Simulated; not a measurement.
All numbers below come from DFT PBE, scalar-relativistic, plane waves, PAW. All cells share a 420 eV cutoff and Γ-centred k meshes spaced at most about 0.3 Å⁻¹ (about 0.25 or finer for metals, 2π included). Spin is collinear in cells that carry moments; the others ran without spin or lost their moments.

Each guess is relaxed in cell and atoms at zero pressure, on a coarse mesh first where it starts far from rest and then on a converged one. The steps can't lower the symmetry of the start, but it can rise. Energies are static (0 K, no zero-point motion).

Two unrelaxed guesses for TaGe₃Ru:

A.

Space group P6/mmm (No. 191). a = 4.974 Å, b = 4.974 Å, c = 4.954 Å, α = 90.00°, β = 90.00°, γ = 120.00°
```tsv
atom	site	symmetry	x	y	z
Ta	1b	6/mmm	0.0000	0.0000	0.5000
Ge	3f	mmm	0.5000	0.0000	0.0000
Ru	1a	6/mmm	0.0000	0.0000	0.0000
```

B.

Space group Cmmm (No. 65). a = 5.200 Å, b = 5.590 Å, c = 6.530 Å, α = 90.00°, β = 90.00°, γ = 90.00°
| atom | site | symmetry | x | y | z |
| --- | --- | --- | --- | --- | --- |
| Ta | 2c | mmm | 0.5000 | 0.0000 | 0.5000 |
| Ge | 4k | mm2 | 0.0000 | 0.0000 | 0.7867 |
| Ge | 2d | mmm | 0.0000 | 0.0000 | 0.5000 |
| Ru | 2b | mmm | 0.5000 | 0.0000 | 0.0000 |

Task: Do they relax into the same structure? If not, which is lower?

Result: No. B ends lower, by 0.50 eV/atom. A: P6/mmm at 21.2 Å³/atom → P6/mmm at 23.9 Å³/atom; B: Cmmm at 19.0 Å³/atom → P4/mmm at 18.6 Å³/atom. Counting Ge atoms around Ru and Ta (those within 1.25 times the shortest such distance or 1.15 times the sum of covalent radii; the shortest distance is added where it is long for a bond), the end of A has Ta 12 from 3.6 Å, Ru 6 and the end of B has Ta 4, Ru 8. The end of B holds Ge–Ge chains (shortest 2.56 Å); in the end of A the shortest Ge–Ge distance is 2.70 Å, near bonding range too. End of A. Conventional cell: a = 5.403 Å, c = 4.731 Å. Ta has 2 Ru at 2.37 Å and 12 Ge at 3.59 Å; around Ge lie 2 Ru at 2.70 Å and 4 Ge at 2.70 Å; Ru has 2 Ta at 2.37 Å and 6 Ge at 2.70 Å. End of B. Conventional cell: a = 3.483 Å, c = 7.679 Å. Around Ta lie 4 Ge at 2.46 Å; Ge on a site of symmetry 4mm is surrounded by 2 Ge at 2.56 Å and 4 Ru at 2.78 Å; Ru is surrounded by 8 Ge at 2.78 Å; 1 more site not described.

Ends held by symmetry can be saddle points. Neither end is the lowest form computed: that has space group P4mm (No. 99) and lies 0.38 eV/atom below the better end. Even the lowest of the cells shown lies +0.58 eV/atom against the elements. These runs have no spin–orbit coupling, which can matter for Ta. Another magnetic order may lie lower. Some types were kept out of the candidates beforehand, so the set may lack a known form.
